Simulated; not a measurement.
Sb (P4/mbm)

Method: DFT PBE, scalar-relativistic, plane waves, PAW.

Settings: cutoff 420 eV, Γ-centred mesh 6×6×12 on the computed 6-atom cell, Gaussian smearing of 0.10 eV; no spin polarisation.

The structure is relaxed at this level of theory with its symmetry kept, and needn't be the ground state of this composition.

```xyz
6
Lattice="7.9168 0.0000 0.0000 0.0000 7.9168 0.0000 0.0000 0.0000 3.1391" Properties=species:S:1:pos:R:3 pbc="T T T"
Sb    1.0307    2.9277    0.0000
Sb    2.9277    6.8861    0.0000
Sb    6.8861    4.9890    0.0000
Sb    4.9890    1.0307    0.0000
Sb    0.0000    0.0000    0.0000
Sb    3.9584    3.9584    0.0000
```

(1) Energy over the standard state (uncorrected)?

(2) Kohn–Sham band gap?

(3) Density of states at the Fermi level?

(4) Orbital (Löwdin) character within 0.5 eV of the Fermi level?

(5) Bader charge by site (e)?

Spin-orbit coupling is left out, which matters for the bands of heavy elements.

Answers

(1) +0.121 eV/atom.

(2) none (metal).

(3) 3.7 states/eV per cell.

(4) Sb 5p 85 %, Sb 5s 12 %.

(5) Sb (4 in the cell) -0.03, Sb (2 in the cell) 0.07.

Another cell of Sb relaxed alike, in Pm-3m, lies 74 meV/atom lower, so this cell isn't the stable form at this level.

The cell was found from a structure generator's guess, not taken from experiment. Löwdin shares on free-atom orbitals overweight diffuse shells.

Wall times, where recorded: PBE cell relaxation (2 runs), 1.7 to 4.2 min each; PBE single point (6 atoms), 3.5 min. They ran on one thread of Arm Neoverse V1. Launch command: `dft run input.yaml --threads 1 --pin off --max-ram 2560MiB --backend cpu --events-out ev --progress --plain --runs-dir out`. This isn't a like-for-like benchmark. The hosts were shared, and the program was a development build.
